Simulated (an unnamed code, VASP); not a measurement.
# Cross-check of Ga26N27 (V_Ga) between VASP and the unnamed code

One calculation is typed for both programs; each brings its own data sets. How far apart do they land? The cell is taken from a series of runs on this material, whose earlier steps may have relaxed, scaled, displaced or heated it; both programs get it as it stands.

Program: the unnamed code. Level of theory: plane waves, with VASP 6.6.1 beside it; r2SCAN. Results are calculated unless marked as measured.

### 1. Starting point

The cell holds 53 atoms: 26 Ga and 27 N. Its edges and angles: a = 9.542 Å, b = 9.542 Å, c = 9.542 Å, α = 60.0°, β = 60.0°, γ = 60.0°. It derives from GaN (GaN (F-43m)). Nearest the centre at fractional (0.333, 0.667, 0.667): N44 at 2.12 Å, N35 at 2.15 Å, N41 at 2.15 Å, N43 at 2.16 Å, Ga16 at 3.17 Å, Ga12 at 3.17 Å, Ga26 at 3.17 Å, Ga7 at 3.18 Å. The cell carries charge +1.

Coordinates:

```xyz
53
Lattice="0.0000 6.7473 6.7473 6.7473 0.0000 6.7473 6.7473 6.7473 0.0000" Properties=species:S:1:pos:R:3 pbc="T T T"
Ga   13.4887    6.7472    6.7478
Ga    8.9926    2.2512    6.7478
Ga    4.4953    4.4984    0.0215
Ga    8.9930    6.7470    2.2518
Ga    4.4955    2.2497    2.2509
Ga    6.7428    4.4968    2.2503
Ga    4.4952    0.0204    4.4994
Ga    6.7426    2.2492    4.4979
Ga    8.9708    4.4969    4.4976
Ga   13.4881    8.9969    8.9981
Ga    2.2665    4.4977    2.2512
Ga    4.4899    6.7285    2.2451
Ga    2.2676    2.2494    4.4989
Ga    4.4949    4.4968    4.4981
Ga    6.7418    6.7239    4.4969
Ga    4.4898    2.2436    6.7293
Ga    6.7418    4.4962    6.7256
Ga   13.4899   11.2436   11.2454
Ga    8.9926    6.7471   11.2440
Ga   11.2429    8.9969   11.2435
Ga    8.9930   11.2427    6.7482
Ga    4.4967    6.7469    6.7482
Ga    6.7434    8.9969    6.7705
Ga   11.2427   11.2422    8.9981
Ga    6.7433    6.7680    8.9987
Ga    8.9739    8.9911    8.9925
N     1.1193    1.1204    1.1233
N     3.3709    3.3660    1.1264
N     5.6221    5.6162    1.1264
N     3.3716    1.1242    3.3679
N     5.6179    3.3711    3.3733
N     7.8645    5.6169    3.3681
N     5.6224    1.1240    5.6187
N     7.8644    3.3656    5.6199
N    10.2323    5.5037    5.5055
N     1.1206    3.3684    3.3725
N     3.3708    5.6163    3.3776
N     5.6167    7.8639    3.3723
N     3.3712    3.3750    5.6190
N     5.6127    5.6170    5.6200
N     7.7497    7.9859    5.5053
N     5.6163    3.3685    7.8674
N     7.7485    5.5023    7.9894
N    10.2183    7.9716    7.9740
N     1.1187    5.6184    5.6215
N     3.3677    7.8677    5.6222
N     5.6167   10.1158    5.6236
N     3.3679    5.6189    7.8707
N     5.6124    7.8714    7.8744
N     7.8634   10.1223    7.8741
N     5.6164    5.6200   10.1195
N     7.8632    7.8712   10.1252
N    10.1118   10.1159   10.1193
```

### 2. The unnamed code: single point, r2SCAN

The unnamed code runs on its PAW soft_1 files.

With cell and atoms fixed, the geometry can't cause a difference; cores, projectors, grids and the points listed under the comparison can.

input.yaml

```yaml
crystal:
  checkpoint: "../qp1_M2.relax.run"
  host: checkpoint
total_charge: 1
basis:
  ecutwfc: 500
  xc_grid: 2
hamiltonian:
  xc: r2scan
  pseudopotentials: { kind: paw, paw: { folder: soft_1 } }
kpoints:
  mp_grid: { grid: [2, 2, 2], shift: [0.5, 0.5, 0.5] }
magnetization:
  spin_polarized: true
  initial_magnetization: 2
  spin_locking: { lock_magnetization: hard }
scf:
  occupations: { method: fermi_dirac, width: 0.01 }
  max_iter: 80
output:
  forces: true
  eigenvalues: true
  charged_corrections:
    epsilon: 6.0
    static_epsilon: 10.56
    defect_position: [0.333333, 0.666667, 0.666667]
  eigenstates: { localisation: true }
  populations: true
  efg: {}
checkpoint:
  read: "../qp1_M2.relax.run"
  write: "../qp1_M2.point.run"
  compress: false
  write_wavefunctions: false
  write_every: 100000
```

On the command line:

```bash
> dft run input.yaml --threads 4 --pin off --max-ram 15073MiB --backend cpu --events-out ev --progress --plain --runs-dir out
```

Numbers of over 12 decimals in the logs are rounded to 6 here.

The log of the run:

```text
Warning: This run holds its total moment fixed (magnetization.spin_locking.lock_magnetization: hard) and mixes its density by anderson or broyden (scf.mixing.algorithm, typed or taken by auto). Slabs with a fixed moment have converged under broyden above another state at the same moment, at the default mixing steps and at smaller ones, and under scf.lower_state_search: standard, light or off a state that such a mixer [...]
crystal.checkpoint: the structure is that of <dir>, a `relax` run, at its step 5: its result, under r2scan at a charge of 1 e; 53 atoms read, 0 with a starting moment; crystal.structure_sha256 for this input is
Engine: dft, aarch64-unknown-linux-gnu
Pseudopotentials: kind: paw
Pseudopotential: Ga, paw, valence charge 13, recommended cutoff 500 eV (meta_gga), soft_1/Ga.paw
Pseudopotential: N, paw, valence charge 5, recommended cutoff 500 eV (meta_gga), soft_1/N.paw
Functional definition: r2SCAN
  parameter k0 = 0.174
  parameter k1 = 0.065
  parameter a1 = 4.9479
  exchange = r2scan_x(k0 = k0, k1 = k1, a1 = a1)
  correlation = r2scan_c
Crystal: 53 atoms, lattice volume = 614.353 Å³
Basis set: ecut = 500 eV, 15593 PW (Γ), exchange–correlation on 144×144×144 points (8 copies of the dense FFT grid, shifted against one another)
Bands: 290, of which v1, the nominal top of the filled ones, is band 236 counted from 1 (235 counted from 0)
Symmetry: 1 space group operations
Space group: P1 (ITA 1), of the structure as read, at distance tolerance 8.5e-5 Å
Magnetic group: BNS 1.1 (UNI 1), of the structure as read, at distance tolerance 8.5e-5 Å
k-points: 4 of 8 (time reversal used)
Non-local potential: Ga, projectors of the file, l = 0: 2, l = 1: 2, l = 2: 3, l = 3: 1
Non-local potential: N, projectors of the file, l = 0: 2, l = 1: 2, l = 2: 1
PAW form: soft (Blöchl's): semilocal exchange-correlation on the pseudo side does not see the compensation charge
PAW frozen core: Ga, regenerated for the run's functional (the file was generated under x = pbe(κ = 0.804, μ = 0.219515), c = pbe(β = 0.066725))
PAW frozen core: N, regenerated for the run's functional (the file was generated under x = pbe(κ = 0.804, μ = 0.219515), c = pbe(β = 0.066725))
PAW one-centre angular grid: Ga, 590 points (default); XC on 160 Gauss nodes
PAW one-centre angular grid: N, 302 points (default); XC on 160 Gauss nodes
Initial density: read from a saved state, or passed on in memory by an earlier SCF of this step, an earlier step, the calling program or the single point that the run made first
Stability of the state it starts from, as read at its close in the collinear treatment: not read, because the mixer in use, unlike msr1, does not test its closes by its own steps (another_mixer); its run was given moments
Starting moments: Σ|m| = 2 μB on 53 of 53 sites; this step starts from the density that it was given
Initial wavefunctions: those read from a saved state, or passed on in memory by an earlier step or the calling program
Functional: x = r2scan, c = r2scan; τ floored in thin density (d = 2e-4 eV/Å³)
iter 1 solved again at ethr=2.54e-7 eV; its pass at ethr=3.10e-3 eV (dr2=1.20e-3 eV) is discarded
SCF iter   1: F=—  HF=-108973.338212 eV  |F-HF|=—  |Δ(HF+E_count)|=         —  Δρ=5.67e-4 (↑5.67e-4 ↓1.52e-6)  dr2=1.20e-3  dr2_τ=1.80e-5  dr2_m=4.52e-4  M=2.000 μB ∫|m|=3.881 μB  β_m=1.20  ethr=2.54e-7  ⟨swp⟩=1.0  Hψ=6456  notcnv=0
preconditioner: auto → Resta (q_TF=auto, 2.611 Å⁻¹)  ε∞=4.5  [insulator: Δε(μ)=0.140 eV  Ē_g=17.337 eV  σ=0.010 eV  W_gap=0.56  n_scr=168 (ndim 8)  ℏωp=32.5 eV  f_vac=0.018  D(μ)=15.37/eV (n_scr^D=112)  ε∞_Penn≈4.5]
spin=Collinear: Resta preconditioning applied to the charge; magnetization (m = ρ↑ − ρ↓) channel mixes plain (no charge-response kernel on spin).
SCF iter   2: F=—  HF=-108973.338577 eV  |F-HF|=—  |Δ(HF+E_count)|=   3.65e-4  Δρ=3.01e-4 (↑3.01e-4 ↓1.88e-4)  dr2=5.79e-4  dr2_τ=5.76e-6  dr2_m=3.89e-5  M=2.000 μB ∫|m|=3.883 μB  β_m=1.20  ethr=2.54e-7  ⟨swp⟩=2.0  Hψ=4215  notcnv=0  κ⁻¹=1.0e0(r=1)
SCF iter   3: F=—  HF=-108973.338676 eV  |F-HF|=—  |Δ(HF+E_count)|=   9.81e-5  Δρ=1.86e-4 (↑1.86e-4 ↓1.76e-4)  dr2=3.63e-4  dr2_τ=1.82e-6  dr2_m=7.99e-6  M=2.000 μB ∫|m|=3.884 μB  β_m=1.20  ethr=1.23e-7  ⟨swp⟩=2.0  Hψ=3398  notcnv=0  κ⁻¹=6.4e-2(r=2)
[...]
k-point 2 ↑: bands = [... 232 lower, 8.1879, 8.2910, 8.3059, 8.5017, 8.5663, 8.7145, 12.9232, 13.3236, ... 50 higher]
  k-point 3 ↓: bands = [... 232 lower, 8.5026, 8.6253, 9.0067, 9.6050, 10.2034, 10.2406, 12.9576, 13.3324, ... 50 higher]
--- Löwdin populations: 53 sites ---
  site symbol       q [e]    m [muB]
     0     Ga     12.1442     0.0074
     1      N      5.7817    -0.0511
     2     Ga     12.1438     0.0074
     3      N      5.7880    -0.0394
     4     Ga     12.1440    -0.0191
     5      N      5.7878    -0.0418
     6     Ga     12.1437     0.0074
     7      N      5.7883    -0.0385
     8     Ga     12.1487     0.0042
     9      N      5.7875    -0.0382
    10     Ga     12.1486     0.0043
    11      N      5.7882    -0.0419
    12     Ga     12.1439    -0.0192
    13      N      5.7880    -0.0411
    14     Ga     12.1487     0.0043
    15      N      5.7881    -0.0420
    16     Ga     12.1442    -0.0201
    17      N      5.6026     0.6777
    18     Ga     12.1454    -0.0006
    19      N      5.7709     0.0325
    20     Ga     12.1439    -0.0192
    21      N      5.7878    -0.0417
    22     Ga     12.1456    -0.0188
    23      N      5.7708     0.0424
[...]
45     Ga     12.1438    -0.0194
    46      N      5.7881    -0.0413
    47     Ga     12.1454    -0.0007
    48      N      5.7709     0.0329
    49     Ga     12.1438    -0.0193
    50      N      5.7881    -0.0411
    51     Ga     12.1455    -0.0190
    52      N      5.7707     0.0435
  spilling = 0.001703 (of n_electrons = 472.000000)
```

Wall time 3 min (4 threads of Arm Neoverse V2, shared host); peak memory 4.9 GiB.

### 3. VASP: single point, r2SCAN

The same cell, functional, mesh and smearing now go to VASP, with its own data sets.

Lines of VASP's logs that name or quote its potential files are left out.

INCAR

```
SYSTEM = Ga26N27
PREC = Accurate
ENCUT = 580
EDIFF = 1E-06
NELM = 200
ISMEAR = -1
SIGMA = 0.01
LREAL = Auto
ALGO = Normal
METAGGA = R2SCAN
LASPH = .TRUE.
NELECT = 472
NBANDS = 273
ISPIN = 2
MAGMOM = -0 -0 -0 -0 -0 -0 -0 -0 -0 -0 -0 0 -0 -0 -0 0 -0 -0 -0 -0 -0 -0 -0 -0 -0 0 -0.04 -0.03 -0.03 -0.03 -0.03 -0.03 -0.03 -0.03 0.47 0.03 -0.03 0.04 -0.03 -0.03 0.48 0.04 0.48 0.45 -0.04 -0.04 0.03 -0.04 -0.03 -0.03 0.03 -0.03 0.04
LORBIT = 11
LWAVE = .FALSE.
LCHARG = .FALSE.
ISIF = 2
ISYM = 0
NUPDOWN = 2
GGA_COMPAT = .FALSE.
LMIXTAU = .TRUE.
```

POSCAR

```
Ga26N27
1.0
    0.0000000000      6.7472908298      6.7472908298
    6.7472908298      0.0000000000      6.7472908298
    6.7472908298      6.7472908298      0.0000000000
Ga N
26 27
Direct
    0.0004682828      0.9996136548      0.9995199617
    0.0004779534      0.9996038402      0.3331688382
    0.0018192045      0.0013600959      0.6648743927
    0.0004335164      0.3333071076      0.9995207290
    0.0003757311      0.3332197944      0.3330480099
    0.0003143461      0.3331905939      0.6661469804
    0.0018213798      0.6650261895      0.0011954184
    0.0003398467      0.6662890896      0.3330154896
    0.0017585697      0.6648135975      0.6647221591
    0.3339774674      0.9996161545      0.9994261247
    0.3321684405      0.0014794818      0.3344275214
    0.3322578045      0.0004800379      0.6649506414
    0.3320355697      0.3347340083      0.0013485380
    0.3334673634      0.3331868962      0.3329910244
    0.3319073505      0.3345679990      0.6646201850
    0.3322195035      0.6651209288      0.0003015078
    0.3319875790      0.6647959842      0.3343899729
    0.6668688972      0.9997802438      0.9995205821
    0.6668230215      0.9996211751      0.3331509192
    0.6667495277      0.9996179541      0.6666625054
    0.6667851164      0.3333568273      0.9994720564
    0.6668227782      0.3333159581      0.3331219174
    0.6687133051      0.3347219021      0.6647019991
    0.6667589263      0.6668233938      0.9994278420
    0.6686668332      0.6650037044      0.3344080398
    0.6676554587      0.6651047768      0.6648932940
    0.0833225525      0.0831535285      0.0827334862
    0.0831078813      0.0838362826      0.4157564421
    0.0830354214      0.0839102184      0.7493329459
    0.0830331415      0.4161097438      0.0835858065
    0.0834829970      0.4164704187      0.4161429382
    0.0830385568      0.4161421269      0.7494340782
    0.0830180027      0.7497153292      0.0835659985
    0.0830808185      0.7498372017      0.4157298641
    0.0575684739      0.7583868215      0.7581237709
    0.4164850712      0.0833452705      0.0827367732
    0.4166869112      0.0838966145      0.4156875725
    0.4164323996      0.0833702369      0.7490615302
    0.4166632768      0.4161089605      0.0835358104
    0.4167817936      0.4161450194      0.4157008266
    0.4254708185      0.3904623245      0.7581034973
    0.4164407425      0.7495719680      0.0828007150
    0.4255940413      0.7584895096      0.3898948430
    0.4244128554      0.7573893659      0.7570415201
    0.7500169910      0.0831303725      0.0826672171
    0.7500878931      0.0831646510      0.4159587585
    0.7501296718      0.0833338001      0.7491061458
    0.7500593068      0.4164440413      0.0827078593
    0.7509227615      0.4161189628      0.4156841006
    0.7508945285      0.4161042445      0.7493105767
    0.7501624401      0.7496319316      0.0827572529
    0.7509082732      0.7497195831      0.4156674037
    0.7501799737      0.7495729171      0.7490667056
```

KPOINTS

```
Points of the shifted mesh
8
Reciprocal
 0.2500000000  0.2500000000  0.2500000000 1
 0.2500000000  0.2500000000  0.7500000000 1
 0.2500000000  0.7500000000  0.2500000000 1
 0.2500000000  0.7500000000  0.7500000000 1
 0.7500000000  0.2500000000  0.2500000000 1
 0.7500000000  0.2500000000  0.7500000000 1
 0.7500000000  0.7500000000  0.2500000000 1
 0.7500000000  0.7500000000  0.7500000000 1
```

PAW data sets: Ga_d and N (PBE family, release 64).

On the command line:

```bash
> export OMP_NUM_THREADS=3
> mpirun -np 1 vasp_std
```

The log of the run:

```text
[banner, memory and clock lines left out]
running    1 mpi-ranks, on    1 nodes
[...]
Offloading initialized ...    1 GPUs detected
[...]
|                                                                             |
|               ----> ADVICE to this user running VASP <----                  |
|                                                                             |
|     You enforced a specific xc type in the INCAR file but a different       |
|     [... a line on the potential file left out ...]
|     I HOPE YOU KNOW WHAT YOU ARE DOING!                                     |
|                                                                             |

 LDA part: xc-table for (None), standard interpolation
 POSCAR, INCAR and KPOINTS ok, starting setup
[...]
entering main loop
       N       E                     dE             d eps       ncg     rms          rms(c)
DAV:   1     0.943292111841E+04    0.94329E+04   -0.18401E+05  8944   0.351E+03
DAV:   2     0.192217143546E+04   -0.75107E+04   -0.71702E+04  8736   0.103E+03
DAV:   3    -0.321266126619E+03   -0.22434E+04   -0.21205E+04 10288   0.357E+02
DAV:   4    -0.659498944817E+03   -0.33823E+03   -0.32666E+03  9680   0.137E+02
DAV:   5    -0.702077892949E+03   -0.42579E+02   -0.42184E+02 14728   0.483E+01BRMIX: very serious problems
 the old and the new charge density differ
 old charge density:   473.00000 new  472.00000
    0.359E+01
DAV:   6    -0.573172301476E+03    0.12891E+03   -0.14560E+02 13688   0.611E+01    0.117E+01
DAV:   7    -0.576213050844E+03   -0.30407E+01   -0.40417E+01  9848   0.204E+01    0.915E+00
DAV:   8    -0.576884835453E+03   -0.67178E+00   -0.66139E+00 11728   0.204E+01    0.590E+00
DAV:   9    -0.577019987909E+03   -0.13515E+00   -0.20519E+00 12064   0.120E+01    0.264E+00
[...]
DAV:  22    -0.577057561167E+03    0.19421E-05   -0.32082E-06  7480   0.170E-02    0.371E-03
DAV:  23    -0.577057559832E+03    0.13345E-05   -0.19306E-06  5752   0.104E-02    0.200E-03
DAV:  24    -0.577057559722E+03    0.11015E-06   -0.76890E-07  5392   0.662E-03
   1 F= -.57705756E+03 E0= -.57705519E+03  d E =-.473728E-02  mag=     2.0000
```

Hardware: 1 × NVIDIA H100 80GB HBM3 (shared with other runs) with 1 MPI rank × 3 threads of AMD EPYC 7R13 (Zen 3), shared host.

OUTCAR, selected parts (step 3):

```text
  FREE ENERGIE OF THE ION-ELECTRON SYSTEM (eV)
  ---------------------------------------------------
  free  energy   TOTEN  =      -577.0575597220 eV

  energy  without entropy=     -577.0528224377  energy(sigma->0) =     -577.05519108

 magnetization (x)
# of ion       s       p       d       tot
------------------------------------------
    1        0.002   0.001  -0.005  -0.001
    2        0.002   0.001  -0.005  -0.001
    3       -0.004  -0.008   0.005  -0.007
    4        0.002   0.001  -0.005  -0.001
    5        0.001   0.001  -0.004  -0.002
    6        0.001   0.001  -0.004  -0.002
    7       -0.004  -0.008   0.005  -0.007
    8        0.001   0.001  -0.004  -0.002
    9       -0.004  -0.008   0.005  -0.007
   10        0.001  -0.002  -0.004  -0.005
   11       -0.004  -0.008   0.005  -0.007
   12       -0.004  -0.007   0.005  -0.006
   13       -0.004  -0.008   0.005  -0.007
[...]
--------------------------------------------------
tot          0.058   1.273  -0.002   1.329

[... 1 further part left out ...]
```

The run ends at a pressure of -0.80 GPa, with forces up to 0.069 eV/Å.

### 4. Comparison

Known differences besides the potentials themselves: VASP starts from the moments at which the unnamed code ended; VASP keeps PBE cores, the unnamed code makes them for the functional; the cutoff is 500 eV in the unnamed code and 580 eV in VASP (PREC = Accurate, projectors in real space); site moments are counted in spheres of each program's own size. Total energies have different zeros and are not compared.

The two programs side by side:

```
                             quantity  unnamed  VASP  difference
total moment, fixed by the input (μB)    2.00  2.00        0.00
                   moment on N41 (μB)    0.48  0.46       +0.02
                   moment on N43 (μB)    0.48  0.46       +0.02
                   moment on N35 (μB)    0.47  0.45       +0.02
                   moment on N44 (μB)    0.45  0.42       +0.03
```

The largest component of a force difference here is 38 meV/Å. The cell carries a charge of +1 e against a uniform background, so its pressure also hangs on how the neutralising background is counted, and in a defect's cell a gap may be the spacing between its levels.

### 5. Outcome

| Quantity | Value |
| --- | --- |
| difference in moment on N44 (single point, r2SCAN) | 0.025 μB |
| r.m.s. force difference (single point, r2SCAN) | 11 meV/Å |

The r.m.s. force difference is 11 meV/Å (single point, r2SCAN), within the 12 meV/Å picked in this series as the mark of a large difference. How closely two codes agree says nothing of how well the functional describes the real material.

[Lines on the potential files, build, host, timing and source positions are cut from VASP's logs without a mark.]

[Logs are printed without paths, hosts, clocks, repeated set-up lines and the standing remarks that a program may print on its own settings, such as how far it seeks lower states.]

[Hosts, paths, dates, database ids (printed as entryN), source tags and the programs' standing remarks are cut or masked in the printed files.]

[VASP runs that did not converge can be left out without a line of their own.]
